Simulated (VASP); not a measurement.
**SnS2: single point with PBE**

The system is SnS2.

```
CELL_PARAMETERS angstrom
1.85143 1.06892 7.03170
-1.85143 1.06892 7.03170
0.00000 -2.13785 7.03170
ATOMIC_POSITIONS crystal
Sn 0.00958 0.98741 0.00206
S 0.27090 0.25638 0.26007
S 0.74785 0.73332 0.73286
```

The cell was built by a generator and needn't be a form met in nature.

The cell isn't the ideal one: atoms moved at random, drawn with an rms of 0.05 Å.

```yaml
Program: VASP 6.6.1
Task: single point
Functional: PBE
Potentials_or_basis: VASP PAW PBE potentials, release 64 (Sn_d, S)
Cutoff: 520 eV
k_mesh: 8 × 8 × 8
Occupations: fermi-dirac, width 0.05 eV
Spin: no spin polarisation
```

```yaml
Pressure: -0.9 GPa
Largest_force: 0.335 eV/Å
Band_gap_on_the_k_mesh: 1.37 eV, indirect (least direct gap 1.62 eV)
```

Forces on the atoms (eV/Å):
```
Sn  -0.073  0.103  0.193
S    0.041 -0.037  0.134
S    0.032 -0.066 -0.327
```

Stress tensor (GPa, compression positive):
```
-0.62 -0.01 -0.02
-0.01 -0.63 -0.09
-0.02 -0.09 -1.35
```

Levels at points of the mesh, in eV from the valence-band top:
| k point | band 10 | band 11 | band 12 | band 13 | band 14 | band 15 | band 16 | band 17 |
| --- | --- | --- | --- | --- | --- | --- | --- | --- |
| (0.00, 0.00, 0.00) | -0.47 | -0.46 | -0.11 | -0.09 | 2.00 | 3.79 | 5.36 | 5.39 |
| (0.50, 0.00, 0.00) | -2.12 | -2.02 | -0.67 | -0.29 | 1.58 | 4.79 | 6.44 | 6.54 |
| (0.00, 0.50, 0.00) | -2.12 | -2.02 | -0.67 | -0.29 | 1.58 | 4.79 | 6.44 | 6.57 |
| (0.00, 0.00, 0.50) | -2.12 | -2.03 | -0.65 | -0.29 | 1.59 | 4.79 | 6.48 | 6.56 |
| (0.50, 0.50, 0.00) | -2.13 | -1.96 | -0.37 | -0.24 | 1.38 | 4.61 | 6.09 | 6.25 |
| (0.50, 0.00, 0.50) | -2.14 | -1.95 | -0.37 | -0.25 | 1.37 | 4.61 | 6.10 | 6.22 |
| (0.00, 0.50, 0.50) | -2.14 | -1.95 | -0.37 | -0.25 | 1.37 | 4.60 | 6.09 | 6.22 |
| (0.50, 0.50, 0.50) | -0.49 | -0.47 | -0.10 | -0.08 | 2.56 | 3.80 | 5.38 | 5.40 |

Wall time 22 min on 1 thread of Intel(R) Xeon(R) Platinum 8375C CPU @ 2.90GHz (Ice Lake) (shared host), peak memory 0.69 GiB.

Caveat: spin-orbit coupling is left out, which moves the levels of the heavy elements. A k mesh can miss the band edges.
